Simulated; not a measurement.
A free-standing GeS-type puckered monolayer of SnO was relaxed with 5 functionals, cell and atoms free, the symmetry of the start kept (meshes: PBE 6×8×1, r2SCAN 6×6×1, PBEsol 6×6×1, LDA 6×6×1, HSE06 4×4×1). Note: simulated data, non-magnetic, for a generated structure that need not be the stable one.

The LDA result:
```
CELL_PARAMETERS angstrom
3.92896 0.00000 0.00000
0.00000 3.53853 0.00000
0.00000 0.00000 27.70452
ATOMIC_POSITIONS crystal
Sn 0.30000 0.00000 0.38494
O 0.30000 0.50000 0.33900
Sn 0.80000 0.50000 0.30087
O 0.80000 0.00000 0.34681
```
Two periodic directions, a and b.

In-plane lattice: a = 3.929 Å, b = 3.539 Å, γ = 90.0°; thickness between the outer nuclei 2.33 Å. Around Sn lie 4 O at 2.18–2.23 Å; around O lie 4 Sn at 2.18–2.23 Å.

Question: What lattice does r2SCAN give?

Answer: a = 3.787 Å, b = 3.759 Å; the area differs by +2.4 % from LDA's. Sn is surrounded by 4 O at 2.22 Å; O is surrounded by 4 Sn at 2.22 Å.

Question: How does the cell change with PBEsol?

Answer: a = 4.009 Å, b = 3.558 Å; the area differs by +2.6 % from LDA's. Sn has 4 O at 2.20–2.26 Å; O has 4 Sn at 2.20–2.26 Å.

Question: Held at the r2SCAN cell, what mean stress does LDA find, and does its sign point to its own minimum?

Answer: Yes. LDA -1.25 N/m, and its relaxed area is -2.3 % from r2SCAN's. Compression counts positive, so a positive stress asks for a larger cell.

Cost: 7 timed runs behind this (inputs of 4 atoms) took 7.7 s to 2.4 min of wall time each (median 85 s), on 2 threads of AMD EPYC 7R13 (Zen 3), plus one NVIDIA H100 GPU for 5 of the runs. Of these: LDA single point, 7.7 s on 2 threads; PBE relaxation, 2.4 min on one NVIDIA H100 GPU, with 2 threads. Each time covers all that its run computed. The hosts were shared with other jobs. The program was a development build.
